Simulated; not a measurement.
These are results of DFT PBE, scalar-relativistic, plane waves, PAW, not measurements. Each cell gets a short relaxation within its symmetry: 420 eV, a coarse mesh through Γ, smearing of 0.15 eV, at most 16 steps to 0.08 eV/Å and 0.8 GPa. No spin polarisation. Energies are free energies per atom, good to about 0.1 eV/atom between metallic cells, end volumes are rough, and groups of ends are read at 0.1 Å.

Two trial cells of KPd2Se2I, not yet relaxed:

A.

```
K Pd Se I
1.0
    -2.41286    2.41286    6.37829
     2.41286   -2.41286    6.37829
     2.41286    2.41286   -6.37829
K Pd Se I
1 2 2 1
Direct
  0.00000 0.00000 0.00000
  0.35258 0.35258 0.00000
  0.64742 0.64742 0.00000
  0.25000 0.75000 0.50000
  0.75000 0.25000 0.50000
  0.50000 0.50000 0.00000
```

B.

```
K Pd Se I
1.0
     2.56141    1.47883    7.47525
    -2.56141    1.47883    7.47525
     0.00000   -2.95766    7.47525
K Pd Se I
1 2 2 1
Direct
  0.50000 0.50000 0.50000
  0.28803 0.28803 0.28803
  0.71197 0.71197 0.71197
  0.88187 0.88187 0.88187
  0.11813 0.11813 0.11813
  0.00000 0.00000 0.00000
```

Question: Does the order of the two change on relaxation?

Answer: As given, B is lower by 1.31 eV/atom. Relaxed, A is lower by 0.26 eV/atom, so the order turns round. A goes from I4/mmm at 24.8 Å³/atom to I4/mmm at 28.5 Å³/atom and gains 2.19 eV/atom. B goes from R-3m at 28.3 Å³/atom to R-3m at 27.9 Å³/atom and gains 0.62 eV/atom. The closest pair in A goes from Pd–I at 1.88 Å to Pd–Se at 2.55 Å. The closest pair in B goes from Se–I at 2.65 Å to Pd–Se at 2.48 Å. At the end: counting I or Se atoms around K and Pd (for each partner element, those within 1.25 times its shortest distance or 1.15 times the sum of covalent radii, where it is the nearest in units of that sum or under 1.3), A has K 4, Pd 5 and B has K 6, Pd 3.

Spin–orbit coupling, which can matter for I, is left out.

Timing: of two of the runs behind this (PBE cell relaxation; inputs of 6 atoms), the shorter took 37 s of wall time and the longer 44 s, on one thread of Intel Xeon 6975P-C (Granite Rapids). Launch command: `dft run input.yaml --threads 1 --pin off --max-ram 2560MiB --backend cpu --events-out ev --progress --plain --runs-dir out`. The hosts were shared, and the program was a development build.
